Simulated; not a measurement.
Computed with an electronic-structure code, DFT PBE, scalar-relativistic, plane waves, PAW, and for the lanthanide a 4f-in-core norm-conserving potential. All cells share a 690 eV cutoff and Γ-centred k meshes spaced about 0.3 Å⁻¹ or finer (0.25 for metals, 2π included). No spin polarisation.

All energies are static (0 K, no zero-point motion).

Compare these two cells of Tm2SiO, each relaxed at this level.

A.

```yaml
crystal:
  lattice:
    - [1.82061, -8.61594, 0.00000]
    - [1.82061, 8.61594, 0.00000]
    - [0.00000, 0.00000, 4.65541]
  atoms:
    - { symbol: Tm, position: [0.70687, 0.29313, 0.75000] }
    - { symbol: Tm, position: [0.29313, 0.70687, 0.25000] }
    - { symbol: Tm, position: [0.42808, 0.57192, 0.75000] }
    - { symbol: Tm, position: [0.57192, 0.42808, 0.25000] }
    - { symbol: Si, position: [0.07516, 0.92484, 0.75000] }
    - { symbol: Si, position: [0.92484, 0.07516, 0.25000] }
    - { symbol: O, position: [0.28194, 0.71806, 0.75000] }
    - { symbol: O, position: [0.71806, 0.28194, 0.25000] }
```

B.

```yaml
crystal:
  lattice:
    - [2.91956, -1.92775, 0.00000]
    - [2.91956, 1.92775, 0.00000]
    - [-2.09403, 0.00000, 6.39967]
  atoms:
    - { symbol: Tm, position: [0.26949, 0.26949, 0.71406] }
    - { symbol: Tm, position: [0.73050, 0.73050, 0.28594] }
    - { symbol: Si, position: [0.00000, 0.00000, 0.00000] }
    - { symbol: O, position: [0.50000, 0.50000, 0.50000] }
```

Question: Which is lower in energy, and by how much?

Answer: A is lower, by 166 meV/atom. A has space group Cmcm (No. 63), 18.3 Å³/atom and no gap on its mesh; B has space group C2/m (No. 12), 18.0 Å³/atom and no gap. Counting Si or Tm atoms around O (for each partner element, those within 1.25 times its shortest distance or 1.15 times the sum of covalent radii, where it is the nearest in units of that sum or under 1.3; a plus sign parts groups by distance over the sum of covalent radii), A has O 5 and B has O 2+4. Both come from trial cells of a structure search.

With atoms moved at random, A came back. B had no clear such test and can be a saddle point.

The lanthanide is trivalent by construction, without f bands, f moments or other valences.

Wall times, where recorded: PBE cell relaxation (2 runs, 4 to 8 atoms), 2.1 to 3.7 min each on one thread; PBE phonon run, 16 min on 3 threads. They ran on AMD EPYC 9R45 (Zen 5). Launch command of the longest: `dft run input.yaml --threads 3 --pin off --max-ram 8448MiB --backend cpu --events-out ev --progress --plain --runs-dir out`. Each time covers all that its run computed. The hosts were shared with other jobs. The program was a development build.
